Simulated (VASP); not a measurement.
# HfC (P6_3mc) in VASP: further runs

Aim: see how the results for HfC move with the level of theory and the settings. Levels: PBE, PBEsol. Tasks: relaxation of cell and atoms, relaxation of the atoms.

Program: VASP 6.6.1. These are calculated values, not measurements. Logs are shortened: lines on timing, memory, paths and dates and some standing lists are left out, and cuts for length are marked.

## 1. The structure

Symmetry: P6_3mc, No. 186, hexagonal system. Conventional cell: a = 3.891 Å, b = 3.891 Å, c = 6.337 Å, α = 90.00°, β = 90.00°, γ = 120.00°. Hf (site symmetry 3m) has 4 C at 2.34 to 2.39 Å as nearest neighbours. C (site symmetry 3m) has 4 Hf at 2.34 to 2.39 Å as nearest neighbours.

The cell was built by a generator and needn't be a form met in nature.

## 2. Relaxation of cell and atoms, PBE

INCAR

```
SYSTEM = HfC
PREC = Accurate ; ENCUT = 600
EDIFF = 1E-6 ; ISMEAR = 0
SIGMA = 0.05 ; LREAL = .FALSE.
LASPH = .TRUE. ; NELM = 60
ALGO = Normal ; ISIF = 3
LWAVE = .FALSE. ; LCHARG = .FALSE.
GGA = PE ; IBRION = 2
NSW = 60 ; EDIFFG = -0.02
```

KPOINTS

```
regular mesh
0
G
  8 8 4
  0 0 0
```

POSCAR

```
HfC
1.0
    3.8906683800      0.0000000000      0.0000000000
   -1.9453341900      3.3694176600      0.0000000000
    0.0000000000      0.0000000000      6.3373305500
Hf C
2 2
Direct
    0.3333333300      0.6666666700      0.0000000000
    0.6666666700      0.3333333300      0.5000000000
    0.3333333300      0.6666666700      0.3700000000
    0.6666666700      0.3333333300      0.8700000000
```

Potentials or basis: VASP PAW PBE potentials, release 64 (Hf_pv, C).

Launch:

```sh
> cat potpaw_PBE.64/Hf_pv/POTCAR potpaw_PBE.64/C/POTCAR > POTCAR
> mpirun -np 1 vasp_std > vasp.out
```

OUTCAR:

```text
SYSTEM = HfC
   PREC = Accurate
   ENCUT = 600
   EDIFF = 1E-6
   ISMEAR = 0
   LREAL = .FALSE.
   LASPH = .TRUE.
   NELM = 60
   ISIF = 3
   GGA = PE
   IBRION = 2
   NSW = 60
   EDIFFG = -0.02

 ion  position               nearest neighbor table
   1  0.333  0.667  0.000-   3 2.34   4 2.39   4 2.39   4 2.39
   2  0.667  0.333  0.500-   4 2.34   3 2.39   3 2.39   3 2.39
   3  0.333  0.667  0.370-   1 2.34   2 2.39   2 2.39   2 2.39
   4  0.667  0.333  0.870-   2 2.34   1 2.39   1 2.39   1 2.39

  LATTYP: Found a hexagonal cell.
 ALAT       =     3.8906683800
 C/A-ratio  =     1.6288539477

  Lattice vectors:

 A1 = (   3.8906683800,   0.0000000000,   0.0000000000)
 A2 = (  -1.9453341900,   3.3694176600,   0.0000000000)
 A3 = (   0.0000000000,   0.0000000000,   6.3373305500)

Analysis of symmetry for initial positions (statically):
=====================================================================
 Subroutine PRICEL returns:
 Original cell was already a primitive cell.

 Routine SETGRP: Setting up the symmetry group for a
 hexagonal supercell.

 Subroutine GETGRP returns: Found 12 space group operations
 (whereof  6 operations were pure point group operations)
 out of a pool of 24 trial point group operations.

The static configuration has the point symmetry C_3v.
 The point group associated with its full space group is C_6v.

Analysis of symmetry for dynamics (positions and initial velocities):
=====================================================================
 Subroutine PRICEL returns:
 Original cell was already a primitive cell.

 Routine SETGRP: Setting up the symmetry group for a
 hexagonal supercell.

 Subroutine GETGRP returns: Found 12 space group operations
 (whereof  6 operations were pure point group operations)
 out of a pool of 24 trial point group operations.

The dynamic configuration has the point symmetry C_3v.
 The point group associated with its full space group is C_6v.

 Subroutine INISYM returns: Found 12 space group operations
 (whereof  6 operations are pure point group operations),
 and found     1 'primitive' translations

----------------------------------------------------------------------------------------

                                     Primitive cell

  volume of cell :      83.0779

  direct lattice vectors                    reciprocal lattice vectors
     3.890668380  0.000000000  0.000000000     0.257025247  0.148393595  0.000000000
    -1.945334190  3.369417660  0.000000000     0.000000000  0.296787190  0.000000000
     0.000000000  0.000000000  6.337330550     0.000000000  0.000000000  0.157795146

  length of vectors
     3.890668380  3.890668385  6.337330550     0.296787191  0.296787190  0.157795146

  position of ions in fractional coordinates (direct lattice)
     0.333333330  0.666666670  0.000000000
     0.666666670  0.333333330  0.500000000
     0.333333330  0.666666670  0.370000000
     0.666666670  0.333333330  0.870000000

  ion indices of the primitive-cell ions
   primitive index   ion index
                 1           1
                 2           2
                 3           3
                 4           4

----------------------------------------------------------------------------------------

 KPOINTS: regular mesh

Automatic generation of k-mesh.
 Grid dimensions read from file:
 generate k-points for:    8    8    4

 Generating k-lattice:

  Cartesian coordinates                     Fractional coordinates (reciprocal lattice)
     0.032128156  0.018549199  0.000000000     0.125000000 -0.000000000  0.000000000
     0.000000000  0.037098399  0.000000000     0.000000000  0.125000000  0.000000000
     0.000000000  0.000000000  0.039448787     0.000000000  0.000000000  0.250000000

  Length of vectors
     0.037098399  0.037098399  0.039448787

  Shift w.r.t. Gamma in fractional coordinates (k-lattice)
     0.000000000  0.000000000  0.000000000

 Subroutine IBZKPT returns following result:
 ===========================================

 Found     30 irreducible k-points:

 Following reciprocal coordinates:
            Coordinates               Weight
  0.000000  0.000000  0.000000      1.000000
  0.125000  0.000000  0.000000      6.000000
  0.250000  0.000000  0.000000      6.000000
  0.375000  0.000000  0.000000      6.000000
  0.500000  0.000000  0.000000      3.000000
  0.125000  0.125000  0.000000      6.000000
[... 16 lines left out ...]
  0.250000  0.000000  0.500000      6.000000
  0.375000  0.000000  0.500000      6.000000
 [... further k-points ...]
   k-points           NKPTS =     30   k-points in BZ     NKDIM =     30   number of bands    NBANDS=     18
   number of dos      NEDOS =    301   number of ions     NIONS =      4
   total plane-waves  NPLWV =  55296
   dimension x,y,z NGX =    32 NGY =   32 NGZ =   54
   dimension x,y,z NGXF=    64 NGYF=   64 NGZF=  108
   ions per type =               2   2
   NGX,Y,Z   is equivalent  to a cutoff of  13.67, 13.67, 14.17 a.u.
   NGXF,Y,Z  is equivalent  to a cutoff of  27.35, 27.35, 28.33 a.u.
 SYSTEM =  HfC
   PREC   = accura    normal or accurate (medium, high low for compatibility)
   ISTART =      0    job   : 0-new  1-cont  2-samecut
   ICHARG =      2    charge: 1-file 2-atom 10-const
   ISPIN  =      1    spin polarized calculation?
   LNONCOLLINEAR =      F non collinear calculations
   LSORBIT =      F    spin-orbit coupling
   LASPH  =      T    aspherical Exc in radial PAW
   ENCUT  =  600.0 eV  44.10 Ry    6.64 a.u.   7.77  7.77 12.66*2*pi/ulx,y,z
   NELM   =     60;   NELMIN=  2; NELMDL= -5     # of ELM steps
   EDIFF  = 0.1E-05   stopping-criterion for ELM
   LREAL  =      F    real-space projection
   EDIFFG = -.2E-01   stopping-criterion for IOM
   NSW    =     60    number of steps for IOM
   IBRION =      2    ionic relax: 0-MD 1-quasi-New 2-CG
   NFREE  =      1    steps in history (QN), initial steepest desc. (CG)
   ISIF   =      3    stress and relaxation
   ISYM   =      2    0-nonsym 1-usesym 2-fastsym
   POTIM  = 0.5000    time-step for ionic-motion
   TEBEG  =    0.0;   TEEND  =   0.0 temperature during run
   PSTRESS=    0.0 pullay stress
   NELECT =      28.0000    total number of electrons
   NUPDOWN=      -1.0000    fix difference up-down
   EMIN   =  10.00;   EMAX   =-10.00  energy-range for DOS
   EFERMI =   0.00;   METHOD = LEGACY
   ISMEAR =     0;   SIGMA  =   0.05  broadening in eV -4-tet -1-fermi 0-gaus
   EFERMI_NEDOS =   21; number of points for ismear=-14 and -15
   IALGO  =     38    algorithm
   IMIX   =      4    mixing-type and parameters
     AMIX     =   0.40;   BMIX     =  1.00
     AMIX_MAG =   1.60;   BMIX_MAG =  1.00
  volume/ion in A,a.u.               =      20.77       140.16
  Fermi-wavevector in a.u.,A,eV,Ry     =   1.139285  2.152936 17.659957  1.297970
  Thomas-Fermi vector in A             =   2.275989
   LORBIT       =      0    0 simple, 1 ext, 2 COOP (PROOUT), +10 PAW based schemes
   GGA     = PE    functional components
   LHFCALC =     F    Hartree Fock is set to
   AEXX    =    0.0000 exact exchange contribution
   IVDW    =     0    specifies the selected vdW correction
   LEPSILON=     F    determine dielectric tensor
   LRPA    =     F    only Hartree local field effects (RPA)
 conjugate gradient relaxation of ions
 non-spin polarized calculation
 Gauss-broadening in eV      SIGMA  =   0.05
  energy-cutoff  :      600.00
  volume of cell :       83.08
 maximum number of plane-waves:      2798
 NGX is ok and might be reduce to    32
   NGX = 15   NGY = 15   NGZ = 25

--------------------------------------- Ionic step        1  -------------------------------------------

 number of electron      27.9999999 magnetization

 Free energy of the ion-electron system (eV)
  ---------------------------------------------------
  ext. energy  EPLUGINS =         0.00000000
  ---------------------------------------------------
  free energy    TOTEN  =       -37.97217490 eV

  energy without entropy =      -37.97217490  energy(sigma->0) =      -37.97217490

 E-fermi :   2.2434     XC(G=0):  -9.6870

 val. band max:        1.9368542339   @ k =   0.5000   0.0000   0.0000
 cond. band min:       3.0015320479   @ k =   0.3750   0.0000   0.0000
 fundamental gap:      1.0646778140
 Fermi energy:         2.2434490192

 k-point     1 :       0.0000    0.0000    0.0000
  band No.  band energies     occupation
      1     -28.6499      2.00000
      2     -28.5871      2.00000
      3     -28.5871      2.00000
      4     -28.5711      2.00000
      5     -28.5711      2.00000
      6     -28.5449      2.00000
[... 481 lines left out ...]
      5     -28.5789      2.00000
      6     -28.5789      2.00000
[... 10 lines left out ...]
     17       5.3831      0.00000
     18       5.4066      0.00000

 [... further k-points ...]

------------------------ aborting loop because EDIFF is reached ----------------------------------------

  FORCE on cell =-STRESS in cart. coord.  units (eV):
  Direction    XX          YY          ZZ          XY          YZ          ZX
  --------------------------------------------------------------------------------------
  -------------------------------------------------------------------------------------
  Total      -12.6998511    -12.6998511    -14.9552361      0.0000000      0.0000000     -0.0000000
  in kB     -244.9197385   -244.9197392   -288.4153920      0.0000000      0.0000000     -0.0000000
  external PRESSURE =    -259.4182899 kB  Pullay stress =       0.0000000 kB
[... 95 lines left out ...]
  FREE ENERGIE OF THE ION-ELECTRON SYSTEM (eV)
  ---------------------------------------------------
  free  energy   TOTEN  =       -40.0087366429 eV

  energy  without entropy=      -40.0087366429  energy(sigma->0) =      -40.00873664

[... ionic steps 4 to 20 ...]

--------------------------------------- Ionic step       21  -------------------------------------------

 number of electron      28.0000000 magnetization

------------------------ aborting loop because EDIFF is reached ----------------------------------------
[... 71 lines left out ...]
--------------------------------------- Ionic step       23  -------------------------------------------

 number of electron      28.0000000 magnetization

 Free energy of the ion-electron system (eV)
  ---------------------------------------------------
  ext. energy  EPLUGINS =         0.00000000
  ---------------------------------------------------
  free energy    TOTEN  =       -41.02475446 eV

  energy without entropy =      -41.02422850  energy(sigma->0) =      -41.02449148

 E-fermi :   4.5182     XC(G=0): -11.1913

 val. band max:        4.4184541896   @ k =   0.2500   0.2500   0.0000
 cond. band min:       4.5668516343   @ k =   0.3750   0.1250   0.0000
 fundamental gap:      0.1483974446
 Fermi energy:         4.5182289100

 k-point     1 :       0.0000    0.0000    0.0000
  band No.  band energies     occupation
      1     -25.6634      2.00000
      2     -25.5091      2.00000
      3     -25.5091      2.00000
      4     -25.3075      2.00000
      5     -25.3075      2.00000
      6     -25.0823      2.00000
[... 481 lines left out ...]
      5     -25.1999      2.00000
      6     -25.1999      2.00000
[... 10 lines left out ...]
     17       8.2801      0.00000
     18       8.2801      0.00000

 [... further k-points ...]

------------------------ aborting loop because EDIFF is reached ----------------------------------------

  FORCE on cell =-STRESS in cart. coord.  units (eV):
  Direction    XX          YY          ZZ          XY          YZ          ZX
  --------------------------------------------------------------------------------------
  -------------------------------------------------------------------------------------
  Total        0.0388354      0.0388354      0.0093486      0.0000000      0.0000000      0.0000000
  in kB        1.0466791      1.0466791      0.2519602      0.0000000      0.0000000      0.0000000
  external PRESSURE =       0.7817728 kB  Pullay stress =       0.0000000 kB
[... 19 lines left out ...]
  FREE ENERGIE OF THE ION-ELECTRON SYSTEM (eV)
  ---------------------------------------------------
  free  energy   TOTEN  =       -41.0247544596 eV

  energy  without entropy=      -41.0242285049  energy(sigma->0) =      -41.02449148

 reached required accuracy - stopping structural energy minimisation
```

It took 5 min on 1 thread of Intel Xeon 6975P-C (Granite Rapids), shared host; peak memory 0.26 GiB.

Results:

```
Free energy                            : -41.0248 eV
Relaxed volume                         : 14.86 Å³/atom
Relaxed cell                           : a = 3.845 Å, b = 3.845 Å, c = 4.642 Å, α = 90.00°, β = 90.00°, γ = 120.00°
Space group after relaxing (to 0.05 Å) : P6_3mc (No. 186)
Energy gained by relaxing              : 763.1 meV/atom
Ionic steps                            : 23
Pressure after relaxing                : 0.1 GPa
Band gap on the k mesh                 : none (metal or under the smearing width)
```

Stress tensor (GPa, compression positive):
```
0.10 0.00 0.00
0.00 0.10 0.00
0.00 0.00 0.03
```

The path:
| step | energy change (eV) | largest force (eV/Å) | pressure (GPa) | volume (Å³) |
| --- | --- | --- | --- | --- |
| 1 | 0.0000 | 0.4682 | -25.94 | 83.08 |
| 2 | 0.4519 | 1.5888 | 69.36 | 48.83 |
| 3 | -2.0366 | 0.8363 | -1.77 | 64.04 |
| 4 | -2.0425 | 0.8571 | -0.04 | 63.35 |
| 5 | -2.0427 | 0.8684 | 0.90 | 63.00 |
| 6 | -2.1376 | 0.1478 | 1.08 | 62.74 |
| 7 | -2.1609 | 0.4622 | 1.56 | 62.39 |
| 8 | -2.2070 | 0.4088 | 0.86 | 62.45 |
| 9 | -2.3568 | 0.2406 | -1.41 | 62.57 |
| 10 | -2.6820 | 0.0143 | -5.74 | 62.60 |
| 11 | -2.8644 | 0.0460 | -3.87 | 61.74 |
| 12 | -2.8985 | 0.2553 | -7.32 | 62.41 |
| 13 | -2.9622 | 0.2581 | -6.09 | 62.00 |
| 14 | -2.9672 | 0.2701 | -7.12 | 62.20 |
| 15 | -2.9528 | 0.0084 | 1.69 | 59.58 |
| 16 | -3.0086 | 0.2722 | -3.27 | 60.89 |
| 17 | -3.0466 | 0.1543 | -0.91 | 59.85 |
| 18 | -3.0507 | 0.1066 | 0.28 | 59.41 |
| 19 | -3.0507 | 0.1035 | 0.37 | 59.38 |
| 20 | -3.0516 | 0.0694 | -0.02 | 59.49 |
| 21 | -3.0518 | 0.0390 | -0.38 | 59.59 |
| 22 | -3.0525 | 0.0155 | -0.11 | 59.50 |
| 23 | -3.0526 | 0.0004 | 0.08 | 59.45 |

Final structure:
```
Hf C
1.0
     3.84543    0.00000    0.00000
    -1.92271    3.33024    0.00000
     0.00000    0.00000    4.64199
Hf C
2 2
Direct
  0.33333 0.66667 0.94028
  0.66667 0.33333 0.44028
  0.33333 0.66667 0.42972
  0.66667 0.33333 0.92972
```

Caveat: the volume moved by over 15 % at a fixed basis, so the end points are rough.

## 3. Relaxation of the atoms, PBEsol

INCAR

```
SYSTEM = HfC
PREC = Accurate ; ENCUT = 520
EDIFF = 1E-7 ; ISMEAR = 0
SIGMA = 0.05 ; LREAL = .FALSE.
LASPH = .TRUE. ; NELM = 80
ALGO = Normal ; ISIF = 2
LWAVE = .FALSE. ; LCHARG = .FALSE.
GGA = PS ; IBRION = 2
NSW = 60 ; EDIFFG = -0.02
```

KPOINTS is that of step 2.

POSCAR is that of step 2.

Potentials or basis: VASP PAW PBE potentials, release 64 (Hf_pv, C).

Launch:

```sh
> cat potpaw_PBE.64/Hf_pv/POTCAR potpaw_PBE.64/C/POTCAR > POTCAR
> mpirun -np 1 vasp_std > vasp.out
```

Wall time 47 s (1 thread of Intel Xeon 6975P-C (Granite Rapids), shared host); peak memory 0.22 GiB.

The run converged. Its results:

```
Free energy                  : -39.5123 eV
Energy gained by relaxing    : 12.8 meV/atom
Ionic steps                  : 3
Pressure after relaxing      : -28.6 GPa
Largest force after relaxing : 0.011 eV/Å
Band gap on the k mesh       : 1.07 eV, indirect (least direct gap 1.20 eV)
```

Forces in eV/Å, atoms in the order of the input:
```
Hf   0.000  0.000  0.011
Hf   0.000  0.000  0.011
C    0.000  0.000 -0.011
C    0.000  0.000 -0.011
```

Stress tensor (GPa, compression positive):
```
-27.19   0.00   0.00
  0.00 -27.19   0.00
  0.00   0.00 -31.28
```

The path:
```
step  energy change (eV)  largest force (eV/Å)  pressure (GPa)
   1              0.0000                0.4647          -28.60
   2             -0.0325                0.2651          -28.70
   3             -0.0513                0.0111          -28.55
```

Final structure:
```
Hf C
1.0
     3.89067    0.00000    0.00000
    -1.94533    3.36942    0.00000
     0.00000    0.00000    6.33733
Hf C
2 2
Direct
  0.33333 0.66667 0.99027
  0.66667 0.33333 0.49027
  0.33333 0.66667 0.37973
  0.66667 0.33333 0.87973
```

Levels at points of the mesh, in eV from the valence-band top:
```tsv
k point	band 10	band 11	band 12	band 13	band 14	band 15	band 16	band 17	band 18
(0.00, 0.00, 0.00)	-1.34	-1.34	-1.11	-1.04	-1.04	2.42	2.42	2.60	3.82
(0.50, 0.00, 0.00)	-2.26	-0.99	-0.76	-0.43	0.00	1.20	2.34	2.91	3.36
(0.00, 0.00, 0.50)	-2.16	-1.24	-1.24	-1.24	-1.24	3.26	3.26	3.26	3.26
(0.50, 0.00, 0.50)	-2.79	-0.75	-0.75	-0.41	-0.41	2.37	2.37	3.64	3.64
```

Caveat: the pressure on the cell as given is tens of GPa; the PAW data sets were made with another functional, which shifts forces and pressure a little; spin-orbit coupling is left out, which moves the levels of the heavy elements. A k mesh can miss the band edges.

## 4. For comparison

An earlier run on the cell as given: functional PBE; potentials or basis VASP PAW PBE potentials, release 64 (Hf_pv, C); cutoff 520 eV; k mesh 8 × 8 × 4; occupations fermi-dirac, width 0.05 eV; no spin polarisation.

- Pressure: -25.9 GPa
- Largest force: 0.468 eV/Å
- Band gap on the k mesh: 1.06 eV, indirect (least direct gap 1.22 eV)

## 5. Summary

```tsv
task	level	cell	cutoff (eV)	smearing	gap on the mesh (eV)	pressure (GPa)	largest force (eV/Å)
relaxation of cell and atoms	PBE	relaxed	600	gaussian 0.05 eV	none	0.1	-
relaxation of the atoms	PBEsol	atoms relaxed	520	gaussian 0.05 eV	1.07	-28.6	0.01
single point	PBE	as given	520	fermi-dirac 0.05 eV	1.06	-25.9	0.47
```

Alike in all rows: potentials or basis VASP PAW PBE potentials, release 64 (Hf_pv, C); no spin polarisation; k mesh 8 × 8 × 4.

Caveats: spin-orbit coupling is left out, which moves the levels of the heavy elements (some runs); the volume moved by over 15 % at a fixed basis, so the end points are rough (some runs); the pressure on the cell as given is tens of GPa (some runs); the PAW data sets were made with another functional, which shifts forces and pressure a little (some runs); so large a pressure means that the cell lies far from this level's equilibrium, or that cutoff or potentials fall short (some runs).

Absolute energies hang on the potentials; compare differences alone.
